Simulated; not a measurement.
**Structure search for Mg₃ZnTe₄**

Computed with DFT PBE, scalar-relativistic, plane waves, PAW. Settings: cutoff 420 eV, Γ-centred meshes spaced at most about 0.3 Å⁻¹, and about 0.25 Å⁻¹ or finer for metals (2π included), Gaussian smearing. No spin polarisation.

Energies over the elements count from the elements' standard structures at the same level, with no fitted energy shifts.

All energies are static (0 K, no zero-point motion). The comparison covers the computed candidates alone. For metals, differences of a few meV/atom aren't resolved. These runs have no spin–orbit coupling, which can matter for Te. Kohn–Sham gaps at this level usually fall short of measured ones. The missing spin–orbit coupling can work the other way here. The reference form of Te is held partly by dispersion forces, which this level lacks.

Invented guesses were relaxed alike, and ends that match in structure were merged. ΔE counts from the first row. Coordination counts Te atoms around Mg and Zn (those within 1.25 times the shortest such distance or 1.15 times the sum of covalent radii, 1.27 where that leaves under three). The ends were matched against large subsets of the Crystallography Open Database and the Materials Project, so a missing match doesn't prove that a structure is unreported.

| # | reached from | type and space group | atoms | Å³/atom | coordination | ΔE (meV/atom) | gap on mesh (eV) | in databases | checks |
| --- | --- | --- | --- | --- | --- | --- | --- | --- | --- |
| 1 | Mg and Zn ordered on zinc blende sites | P-4m2 (No. 115) | 8 | 33.2 | Mg 4, Zn 4 | 0 | 1.82 | no match | phonons real on a 2×2×1 q mesh, imaginary between its points (to 12i cm⁻¹, which can come from the interpolation) |
| 2 | Mg and Zn ordered on zinc blende sites | P-43m (No. 215) | 8 | 33.2 | Mg 4, Zn 4 | 1 | 1.81 | no match | no imaginary mode at Γ (other wave vectors untested) |
| 3 | Mg and Zn ordered on wurtzite sites | P3m1 (No. 156) | 8 | 33.2 | Mg 4, Zn 4 | 3 | 1.48 | no match | no imaginary mode on a 2×2×1 q mesh |
| 4 | Mg and Zn ordered on nickel arsenide sites | P-3m1 (No. 164) | 8 | 26.1 | Mg 6, Zn 6 | 116 | 0.22 | no match | - |
| 5 | Mg and Zn ordered on rock salt sites | Pm-3m (No. 221) | 8 | 26.1 | Mg 6, Zn 6 | 129 | 0.00 | no match | - |
| 6 | Mg and Zn ordered on rock salt sites | P4/mmm (No. 123) | 8 | 26.1 | Mg 6, Zn 6 | 131 | 0.00 | no match | - |

The first two are tied within the noise. The first: Space group P-4m2 (No. 115), tetragonal, a = 4.533 Å, c = 12.924 Å. Around Mg on a site of symmetry 2mm lie 4 Te at 2.81 Å; Mg on a site of symmetry -4m2 is surrounded by 4 Te at 2.81 Å; Zn has 4 Te at 2.71 Å; around Te on its first site lie 4 Mg at 2.81 Å; Te on its second site is surrounded by 2 Zn at 2.71 Å and 2 Mg at 2.81 Å. Its energy over the elements is −0.768 eV/atom. A negative formation energy is needed for stability but isn't enough: competing phases decide. An observed structure of this formula, if there is one, may be missing.

```cif
data_structure
_symmetry_space_group_name_H-M 'P-4m2'
_symmetry_Int_Tables_number 115
_cell_length_a 4.5332
_cell_length_b 4.5332
_cell_length_c 12.9237
_cell_angle_alpha 90.000
_cell_angle_beta 90.000
_cell_angle_gamma 90.000
_cell_volume 265.58
loop_
_atom_site_label
_atom_site_type_symbol
_atom_site_symmetry_multiplicity
_atom_site_Wyckoff_symbol
_atom_site_fract_x
_atom_site_fract_y
_atom_site_fract_z
_atom_site_occupancy
Mg1 Mg 2 e 0.00000 0.00000 0.75663 1
Mg2 Mg 1 c 0.50000 0.50000 0.50000 1
Zn1 Zn 1 b 0.50000 0.50000 0.00000 1
Te1 Te 2 g 0.50000 0.00000 0.62834 1
Te2 Te 2 g 0.50000 0.00000 0.11486 1
```

The second: Space group P-43m (No. 215), cubic, a = 6.429 Å. Around Mg lie 4 Te at 2.81 Å; Zn is surrounded by 4 Te at 2.70 Å; Te is surrounded by 1 Zn at 2.70 Å and 3 Mg at 2.81 Å. Counting Te atoms around Mg and Zn, the first and the second both have Mg 4, Zn 4. Shaken at random and relaxed again, row 1 came back. Shaken at random and relaxed again, row 2 came back. Shaken at random and relaxed again, row 3 came back. Cells without such a test can be saddle points.

```
Mg Zn Te
1.0
     6.42900    0.00000    0.00000
     0.00000    6.42900    0.00000
     0.00000    0.00000    6.42900
Mg Zn Te
3 1 4
Direct
  0.50000 0.00000 0.00000
  0.00000 0.00000 0.50000
  0.00000 0.50000 0.00000
  0.50000 0.50000 0.50000
  0.25727 0.74273 0.25727
  0.25727 0.25727 0.74273
  0.74273 0.74273 0.74273
  0.74273 0.25727 0.25727
```
